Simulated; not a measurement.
# Electric field gradients in HfMgN2

All numbers below come from an electronic-structure code, DFT LDA, scalar-relativistic, plane waves, PAW. Plane waves to 420 eV; Γ-centred k mesh 12×12×12; fixed occupations. No spin polarisation.

Equilibrium structure at this level:
```yaml
crystal:
  lattice:
    - [1.57256, 0.90792, 5.04648]
    - [-1.57256, 0.90792, 5.04648]
    - [0.00000, -1.81583, 5.04648]
  atoms:
    - { symbol: Mg, position: [0.00000, 0.00000, 0.00000] }
    - { symbol: Hf, position: [0.50000, 0.50000, 0.50000] }
    - { symbol: N, position: [0.75407, 0.75407, 0.75407] }
    - { symbol: N, position: [0.24593, 0.24593, 0.24593] }
```

The cell was built by swapping an element in a database structure (itself possibly hypothetical) and relaxing; it need not be the stable form of this composition. Spin–orbit coupling is left out, which matters for gradients at heavy nuclei.

Give V_zz (10²¹ V/m²) and the asymmetry η at each distinct site.

Results:

| atom | V_zz | η |
| --- | --- | --- |
| Mg (atom 1) | 0.051 | 0.00 |
| Hf (atom 2) | 4.57 | 0.00 |
| N (atom 3) | 0.128 | 0.00 |

The run behind this (4 atoms in its input, 2 SCF iterations) took 6.3 s of wall time on one thread (processor not recorded). The program was a development build.
